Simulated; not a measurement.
A generator proposed this cell of LaCl3.

```cif
data_structure
_symmetry_space_group_name_H-M 'P 1'
_symmetry_Int_Tables_number 1
_cell_length_a 4.6583
_cell_length_b 4.6583
_cell_length_c 4.6583
_cell_angle_alpha 90.000
_cell_angle_beta 90.000
_cell_angle_gamma 90.000
_cell_volume 101.09
loop_
_atom_site_label
_atom_site_type_symbol
_atom_site_fract_x
_atom_site_fract_y
_atom_site_fract_z
_atom_site_occupancy
La1 La 0.00000 0.00000 0.00000 1
Cl1 Cl 0.00000 0.50000 0.50000 1
Cl2 Cl 0.50000 0.50000 0.00000 1
Cl3 Cl 0.50000 0.00000 0.50000 1
```

Level of theory: DFT PBE, scalar-relativistic, plane waves, PAW. Settings: cutoff 420 eV, Γ-centred mesh 4×4×4 on the computed 4-atom cell, Gaussian smearing of 0.10 eV; no spin polarisation.

Energies over the elements count from the elements' standard structures at the same level (Cl₂ as a molecule), with no fitted energy shifts.

Question: What does a single point on this coarse mesh give?

Answer: The pressure is -4.8 GPa (it wants to contract), the largest force is 0.00 eV/Å (symmetry fixes the atoms), and the energy is −1.93 eV/atom against the elements. The shortest distance is 3.29 Å.

Question: Is it a good guess?

Answer: A fair one: relaxing gains about 0.04 eV/atom in 8 ionic steps and ends at −1.967 eV/atom on the finer mesh. The symmetry stays Pm-3m (No. 221). The volume per atom shrinks by 9.9 %, from 25.3 to 22.8 Å³. The shortest distance goes from 3.29 Å (La–Cl and Cl–Cl) to 3.18 Å (La–Cl and Cl–Cl). Conventional cell: a = 4.499 Å. La is surrounded by 12 Cl at 3.18 Å; Cl has 4 La at 3.18 Å and 8 Cl at 3.18 Å.

The last run used a 6×6×6 mesh for its 4-atom cell and Gaussian smearing of 0.02 eV. The relaxation can't lower the symmetry of the start, and the grade says only how near the guess is to its own end. Symmetry constrained the relaxation, so the result can be a saddle point. Another cell of LaCl3 relaxed alike, in Fm-3m, lies 116 meV/atom lower, so this cell isn't the stable form at this level.

Wall time of the runs with 4 atoms in the input, where recorded: PBE single point, 2.8 s; PBE cell relaxation (3 runs), 12 to 32 s each. They ran on one thread of Arm Neoverse N1. Launch command: `dft run input.yaml --threads 1 --pin off --max-ram 2560MiB --backend cpu --events-out ev --progress --plain --runs-dir out`. Each time covers all that its run computed. The hosts were shared with other jobs. The program was a development build.
